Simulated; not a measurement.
## CdI2-type NiF₂

The computed numbers are results of PBE, scalar-relativistic (collinear spin) in a plane-wave PAW code at 420 eV, Γ-centred 12×12×8 mesh, 0.05 eV Gaussian smearing. The datasets are the program's generated set soft_2.

```
Ni F
1.0
     3.10023    0.00000    0.00000
    -1.55011    2.68488    0.00000
     0.00000    0.00000    5.12002
Ni F
1 2
Direct
  0.00000 0.00000 0.00000
  0.33333 0.66667 0.19128
  0.66667 0.33333 0.80872
```

The start was a prototype's sites filled with these elements. The Crystallography Open Database lists the compound in space group P42/mnm, so this is a trial structure.

Magnetic state: ferromagnetic, site spin moments Ni 1.65; F 0.15 μB.

Path: Γ–M–K–Γ–A–L–H–A | L–M | H–K, with Γ = (0.000, 0.000, 0.000), M = (0.500, 0.000, 0.000), K = (0.333, 0.333, 0.000), A = (0.000, 0.000, 0.500), L = (0.500, 0.000, 0.500), H = (0.333, 0.333, 0.500) in reciprocal vectors of the calculation's cell.

Bands as a text map, energy in eV from the Fermi level (dashes), each leg drawn with the same width, + spin up, o spin down, # both:
```
  4.86 |                  o                            o                   
  4.57 |                  +           o                +                   
  4.29 |   o                         o+                 o                  
  4.00 |   +                       oo+                  +o                 
  3.71 |  o                #      o++                    +                 
  3.43 |  +                      o+                                        
  3.14 | o                  o  oo+                                         
  2.86 |o+                  +oo++                                          
  2.57 |+                    ++                                            
  2.29 |                                                                   
  2.00 |                                                                   
  1.71 |                                                                   
  1.43 |                                                                   
  1.14 |oooooooooooo    ooooooooooooooooooooooooo   ooooooooooooooo        
  0.86 |   oooooooooooooooo            ooooooooooooooooo  ooooooooooooooooo
  0.57 |                                                                   
  0.29 |                                                                   
  0.00 |-------------------------------------------------------------------
 -0.29 |                                                                   
 -0.57 |                                                                   
 -0.86 |oooooo      oooo ooooooooooooooooo       o o ooooo            ooooo
 -1.14 |+#oooooooooooooooooo#++++++++#oooooooooooooooooo#+ooooooooooooooooo
 -1.43 |o ++++++++++     ++++oooooooo#++++++++++    +++++o+++++++++        
 -1.71 |+++++++++++++++++++++++++++++++++++++++++++++++++++++++++++++++++++
 -2.00 |    ++++++++++++++              ++++++++++++++    +++++++++++++++++
 -2.29 | ++++++++++++++++ +++        ++++++++++++++++ +++ +++++++++++++++++
 -2.57 |++    +++            +++++++++    ++             ++++++++++        
 -2.86 |                                                                   
        Γ      M      K      Γ      A      L      H      AL       MH      K
```

Q: By these bands, is it a metal or an insulator, and if it has a gap, where are the band edges on this path?

A: An insulator with a gap of 1.49 eV on the path, the valence band topping at A and the conduction band bottoming between A and L; the smallest direct gap is 1.63 eV.

Within 0.6 eV of the edges the projected states are 91 % Ni 3d at the top of the valence band and 83 % Ni 3d at the bottom of the conduction band. Both edges belong to the same 3d shell, so the gap lies inside that shell, split by exchange and the crystal field.

Semilocal functionals underestimate band gaps, commonly by a third or more. The run wasn't fully tested for a lower electronic state. Site moments are of spin, integrated over atomic spheres. The moments were started parallel, and the real magnetic order may be another.

Cost: the run behind this (3 atoms in its input, 2 SCF iterations) took 34 s of wall time on 2 threads of Arm Neoverse V1, with a peak memory of 0.7 GiB. The command was `dft run input.yaml --threads 2 --pin off --max-ram 2662MiB --backend cpu --events-out ev --progress --plain --runs-dir out`. The host was shared, so the time is rough. The program was a development build.
